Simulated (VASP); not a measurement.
A run of VASP 6.6.1 is set up as follows.

File INCAR:

```
SYSTEM = Hf2O3
PREC = Accurate ; ENCUT = 600
EDIFF = 1E-6 ; ISMEAR = 0
SIGMA = 0.05 ; LREAL = .False.
LASPH = .True. ; NELM = 80
ALGO = Fast ; ISIF = 3
LWAVE = .False. ; LCHARG = .False.
GGA = PE ; IBRION = 2
NSW = 40 ; EDIFFG = -0.01
```

The input KPOINTS:

```
Automatic mesh
0
Gamma
  4 4 4
  0 0 0
```

The input POSCAR:

```
Hf2O3
1.0
    5.1180000000      0.0000000000      0.0000000000
    0.0000000000      5.1857000000      0.0000000000
   -0.8586630598      0.0000000000      5.2138671406
Hf O
4 6
Direct
    0.2755000000      0.0397000000      0.2080000000
    0.7245000000      0.5397000000      0.2920000000
    0.7245000000      0.9603000000      0.7920000000
    0.2755000000      0.4603000000      0.7080000000
    0.5513000000      0.2581000000      0.0199000000
    0.5513000000      0.2419000000      0.5199000000
    0.4487000000      0.7419000000      0.9801000000
    0.9258000000      0.8316000000      0.1533000000
    0.9258000000      0.6684000000      0.6533000000
    0.0742000000      0.1684000000      0.8467000000
```

Potentials or basis: VASP PAW PBE potentials, release 64 (Hf_pv, O).

The run is started by

```sh
$ cat potpaw_PBE.64/Hf_pv/POTCAR potpaw_PBE.64/O/POTCAR > POTCAR
$ mpirun -np 1 vasp_std > vasp.out
```

Task: What does it give for the band gap on the k mesh?

Result: 0.64 eV, indirect (least direct gap 0.73 eV).

Task: What does it give for the space group after relaxing (to 0.05 Å)?

Result: P1 (No. 1).

Task: Predict the relaxed cell.

Result: a = 5.047 Å, b = 5.199 Å, c = 5.179 Å, α = 90.92°, β = 97.92°, γ = 89.75°.

Task: What does it give for the relaxed volume?

Result: 13.46 Å³/atom.

Step by step:
```csv
step,energy change (eV),largest force (eV/Å),pressure (GPa),volume (Å³)
1,0.0000,0.8643,-3.26,138.38
2,-0.0780,0.5528,4.86,132.80
3,-0.0969,0.4809,2.22,134.46
4,-0.1443,0.4985,-0.24,135.80
5,-0.1445,0.4760,-0.08,135.71
6,-0.1684,0.2379,-0.13,136.06
7,-0.1694,0.2501,-0.11,136.15
8,-0.1811,0.1813,0.00,136.13
9,-0.1825,0.2171,0.07,136.12
10,-0.1869,0.1100,0.08,136.23
11,-0.1869,0.1095,0.09,136.23
12,-0.1892,0.0772,-0.17,136.43
13,-0.1897,0.0725,-0.36,136.57
14,-0.1913,0.0652,0.08,136.27
15,-0.1914,0.0667,0.25,136.16
16,-0.1928,0.0753,0.03,136.22
17,-0.1932,0.0958,-0.13,136.27
18,-0.1947,0.0688,-0.09,136.17
19,-0.1954,0.0848,-0.04,136.07
20,-0.1969,0.0709,0.00,135.94
21,-0.1988,0.0860,0.06,135.66
22,-0.1974,0.1996,0.21,135.11
23,-0.1991,0.1169,0.10,135.50
24,-0.2000,0.1005,0.04,135.45
25,-0.2019,0.0854,-0.20,135.30
26,-0.2003,0.1871,-0.67,134.99
27,-0.2022,0.0973,-0.31,135.22
28,-0.2035,0.0953,0.07,134.85
29,-0.2037,0.0978,0.27,134.67
30,-0.2045,0.0515,0.06,134.71
31,-0.2046,0.0496,-0.04,134.73
32,-0.2047,0.0502,-0.06,134.73
33,-0.2049,0.0254,0.00,134.68
34,-0.2050,0.0227,0.02,134.63
35,-0.2050,0.0237,0.04,134.62
36,-0.2051,0.0142,-0.04,134.65
37,-0.2051,0.0143,-0.04,134.65
38,-0.2051,0.0092,0.03,134.61
```

Caveat: spin-orbit coupling is left out, which moves the levels of the heavy elements. PBE gaps usually lie below the measured ones, often by a third to a half.

Run time: the PBE cell relaxation behind this (10 atoms in its input) took 68 min of wall time on one MPI rank of Intel Xeon Platinum 8375C (Ice Lake). The host was shared, so the time is rough.
